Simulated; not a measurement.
Below is a relaxed structure of Be2CdS3. The cell was found from a structure generator's guess, not taken from experiment.

Level of theory: DFT PBE, scalar-relativistic, plane waves, PAW. Cutoff 420 eV, Γ-centred mesh, Gaussian smearing, no spin polarisation.

```
Be Cd S
1.0
     3.59897    0.00000    0.00000
    -0.00020    3.59920    0.00000
    -1.09561   -0.08712   20.22175
Be Cd S
4 2 6
Cartesian
  1.4172 0.3104 4.9499
  0.3014 0.1727 15.4343
  3.2169 2.1103 4.9493
  2.1005 1.9730 15.4352
  2.0997 0.1831 20.1890
  1.4248 2.1445 9.7235
  1.3961 2.0703 0.0522
  -0.3747 0.3446 9.8234
  3.2167 0.3104 3.7770
  0.3009 1.9716 14.2594
  1.4176 2.1107 6.1255
  2.1014 0.1725 16.6118
```

The zero of energy is the elements' standard structures at the same level; no fitted shifts are applied.

Question: What space group does it have?

Answer: P1 (No. 1). Conventional cell: a = 3.599 Å, b = 3.599 Å, c = 20.252 Å, α = 90.2°, β = 93.1°, γ = 90.0°. Around Be on its first site lie 4 S at 2.15 Å and 4 Be at 2.54–2.55 Å; around Be on its second site lie 4 S at 2.15 Å and 4 Be at 2.54–2.55 Å; Cd on its first site has 4 S at 2.55 Å; S on its first site is surrounded by 4 Cd at 2.55 Å; 8 more sites not described.

Question: How far does it lie from the elements in energy?

Answer: −0.69 eV/atom.

Question: Is it a metal?

Answer: Yes, bands cross the Fermi level on the 10×10×2 mesh.

The last run used a 10×10×2 mesh (in the run's order of axes) for its 12-atom cell and Gaussian smearing of 0.10 eV. Weakly bound directions are ill-defined at this level, which has no dispersion term. The zero gap may come from the functional, which often closes small gaps. The reference form of S is held partly by dispersion forces, which this level lacks. This cell was reached by moving the atoms of another relaxed cell at random and relaxing again, last within the group found; it had no such test of its own. Another cell of Be2CdS3 relaxed alike, in Cmc2_1, lies 150 meV/atom lower, so this cell isn't the stable form at this level.

Wall-clock times with 12 atoms in the input, where recorded: PBE single point, 15 s; PBE cell relaxation (3 runs), 34 s to 10 min each. They ran on one thread of Intel Xeon Platinum 8488C (Sapphire Rapids). Launch command: `dft run input.yaml --threads 1 --pin off --max-ram 2560MiB --backend cpu --events-out ev --progress --plain --runs-dir out`. This isn't a like-for-like benchmark. The hosts were shared with other jobs. The program was a development build.
